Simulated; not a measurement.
## YGeN, single run

Run with:

```bash
dft run input.yaml --threads 1 --pin off --max-ram 2560MiB --backend cpu --events-out ev --progress --plain --runs-dir out
```

The input file (plane waves):

```yaml
crystal:
  lattice:
    - [-2.086046, 3.462256, 3.621607]
    - [4.172091, 0.0, 0.0]
    - [2.086046, 3.462256, -3.621607]
  atoms:
    - { symbol: "N", position: [0.0357, 0.314, 0.4077] }
    - { symbol: "N", position: [0.5923, 0.314, 0.9643] }
    - { symbol: "Y", position: [0.186, 0.686, 0.814] }
    - { symbol: "Y", position: [0.625, 0.625, 0.375] }
    - { symbol: Ge, position: [0.19, 0.984, 0.222] }
    - { symbol: Ge, position: [0.778, 0.984, 0.81] }
  symmetry: { tolerance: 0.0003 }
kpoints:
  mp_grid: { grid: [5, 5, 5], shift: [0, 0, 0] }
magnetization:
  noncollinear: true
  spin_orbit: true
scf:
  occupations: { method: cold, width: 0.1557 }
hamiltonian:
  pseudopotentials: { kind: paw_fr }
  xc: pbe
basis:
  ecutwfc: 420
  ecutrho_ratio: 4
output:
  forces: true
  stress: true
  eigenvalues: true
```

Origin of the cell: a known structure type with other elements, at an estimated volume, so it need not be a known compound.

Output (shortened):

```
Pseudopotentials: kind: paw_fr
Pseudopotential: N, paw_fr, valence charge 5, recommended cutoff 420 eV (normal), N.paw#standard-fr
Pseudopotential: Y, paw_fr, valence charge 11, recommended cutoff 420 eV (normal), Y.paw#standard-fr
Pseudopotential: Ge, paw_fr, valence charge 14, recommended cutoff 420 eV (normal), Ge.paw#standard-fr
Functional definition: PBE
  exchange = pbe_x(kappa = kappa, mu = beta*pi^2/3)
  correlation = pbe_c(beta = beta)
non-collinear run that drives no moment, with spin-orbit: no starting moment large enough to seed its density (crystal.atoms[].spin), no starting occupations that ask for one, no magnetisatio […]
Crystal: 6 atoms, lattice volume = 104.627 Å³
Basis set: ecut = 420 eV, 2041 PW (Γ), exchange–correlation on 80×60×80 points (8 copies of the dense FFT grid, shifted against one another)
Bands: 72, of which v1, the nominal top of the filled ones, is band 60 counted from 1 (59 counted from 0)
Symmetry: 4 space group operations + 4 with time reversal
[… 9 lines left out …]
Initial density: superposition of atomic densities (chi_scale 0.1, normalization cell, long waves kept (reshape's long-wave potential 0.01 eV rms))
Functional: x = pbe(κ = 0.804, μ = 0.219515), c = pbe(β = 0.066725)
SCF iter   1: F=—  HF=-17057.775519 eV  Δρ=7.60e-2  dr2=9.36e0  dr2_m=0.00e0 (ungated)  |M|=0.00e0 ∫|m|=0.00e0 μB
SCF iter   2: F=—  HF=-17056.528228 eV  S|Δr|=    0.00e0  Δρ=2.61e-2  dr2=1.10e0  dr2_m=0.00e0 (ungated)  |M|=0.00e0 ∫|m|=0.00e0 μB  defer=102
SCF iter   3: F=—  HF=-17056.381818 eV  S|Δr|=    0.00e0  Δρ=1.44e-2  dr2=3.19e-1  dr2_m=0.00e0 (ungated)  |M|=0.00e0 ∫|m|=0.00e0 μB  defer=102
SCF iter   4: F=—  HF=-17056.321182 eV  S|Δr|=    0.00e0  Δρ=2.68e-3  dr2=1.15e-2  dr2_m=0.00e0 (ungated)  |M|=0.00e0 ∫|m|=0.00e0 μB  defer=102
SCF iter   5: F=—  HF=-17056.320351 eV  S|Δr|=    0.00e0  Δρ=1.27e-3  dr2=3.29e-3  dr2_m=0.00e0 (ungated)  |M|=0.00e0 ∫|m|=0.00e0 μB  defer=96
SCF iter   6: F=—  HF=-17056.319971 eV  S|Δr|=    0.00e0  Δρ=5.72e-4  dr2=4.58e-4  dr2_m=0.00e0 (ungated)  |M|=0.00e0 ∫|m|=0.00e0 μB  defer=96
SCF iter   7: F=—  HF=-17056.319912 eV  S|Δr|=    0.00e0  Δρ=2.20e-4  dr2=8.43e-5  dr2_m=0.00e0 (ungated)  |M|=0.00e0 ∫|m|=0.00e0 μB  defer=96
SCF iter   8: F=—  HF=-17056.319848 eV  S|Δr|=    0.00e0  Δρ=4.34e-5  dr2=3.64e-6  dr2_m=0.00e0 (ungated)  |M|=0.00e0 ∫|m|=0.00e0 μB  defer=96
SCF iter   9: F=—  HF=-17056.319848 eV  S|Δr|=    0.00e0  Δρ=9.56e-6  dr2=1.42e-7  dr2_m=0.00e0 (ungated)  |M|=0.00e0 ∫|m|=0.00e0 μB  defer=96
SCF iter  10: F=-17056.319848 eV  HF=-17056.319848 eV  S|Δr|=    0.00e0  Δρ=1.73e-6  dr2=3.60e-9  dr2_m=0.00e0 (ungated)  |M|=0.00e0 ∫|m|=0.00e0 μB
SCF 1 converged in 10 iterations: F = -17056.319848 eV  dr2 = 3.60e-9
SCF converged after 10 iterations
Stability not checked: this state was not tested for a lower state beside it, because cold or Methfessel-Paxton smearing, or corrected tetrahedra, fill the levels in a way that the test cannot read (fill_not_monotonic; […]
Magnetization: |M| = 0.0000 μB,  M = (+0.0000, +0.0000, +0.0000) μB
Absolute magnetization: 0.0000 μB (∫|m|)
  site 0: m = (+0.0000, +0.0000, +0.0000) μB, |m| = 0.0000 μB  (R = 1.00 Å)
  site 1: m = (+0.0000, +0.0000, +0.0000) μB, |m| = 0.0000 μB  (R = 1.00 Å)
  site 2: m = (+0.0000, +0.0000, +0.0000) μB, |m| = 0.0000 μB  (R = 1.20 Å)
  site 3: m = (+0.0000, +0.0000, +0.0000) μB, |m| = 0.0000 μB  (R = 1.21 Å)
  site 4: m = (+0.0000, +0.0000, +0.0000) μB, |m| = 0.0000 μB  (R = 1.00 Å)
  site 5: m = (+0.0000, +0.0000, +0.0000) μB, |m| = 0.0000 μB  (R = 1.00 Å)
Free energy (F): -17056.319848 eV
Harris-Foulkes:  -17056.319848 eV  (|F-HF|=1.48e-9)
Internal energy: -17056.313843 eV  (E = F + TS)
E sigma→0 (E₀):  -17056.317846 eV
Entropy (-TS):   -0.006005 eV (-1.001 meV/atom)
Fermi energy:    11.466787 eV
--- Per-component energies (eV) ---
  E_band       = -389.733690
  E_kinetic    = 1076.833691
  E_local      = -5925.222221  (includes V_loc(G=0)·N_el)
  E_nonlocal   = 1025.244937
  E_hartree    = 2435.155842
  E_xc         = -616.777518
  E_vxc        = -678.354624  (∫ρ·V_xc dr)
  E_paw        = -9938.941129  (= ΣΔE_a)
  E_vpaw       = -758.548092  (= ΣTr[D̂ρ^β])
  E_aug_tail   = 0.000713  (compensation charges beyond the density's cutoff)
  E_ewald      = -5112.608157
  E_smearing   = -0.006005  (= −TS)
  Σ components = -17056.319848   (vs F -17056.319848, Δ=0.00e0)
--- Forces (eV/Å), atoms counted from 1 ---
  atom   1  N      0.000000     0.944913    -0.033308
  atom   2  N      0.000000    -0.944913    -0.033308
  atom   3  Y     -0.000000    -0.000000     0.538027
  atom   4  Y      0.000000     0.000000    -0.552975
  atom   5  Ge    -0.000000     1.076399     0.040781
  atom   6  Ge    -0.000000    -1.076399     0.040781
  max |Σ_I F_I| component: 2.82e-6 eV/Å
--- Stress (GPa, compression-positive) ---
      -12.472526       0.000000      -0.000000
        0.000000       1.234166       0.000000
       -0.000000       0.000000      -5.835363
  P = ⅓ Tr σ = -5.6912 GPa (-56.912 kbar)
```

Caveats: the k mesh is coarse if the cell is a metal; wide smearing.

It ran for 66 s of wall time on 1 CPU thread(s) of a shared host, from the program's own first density.
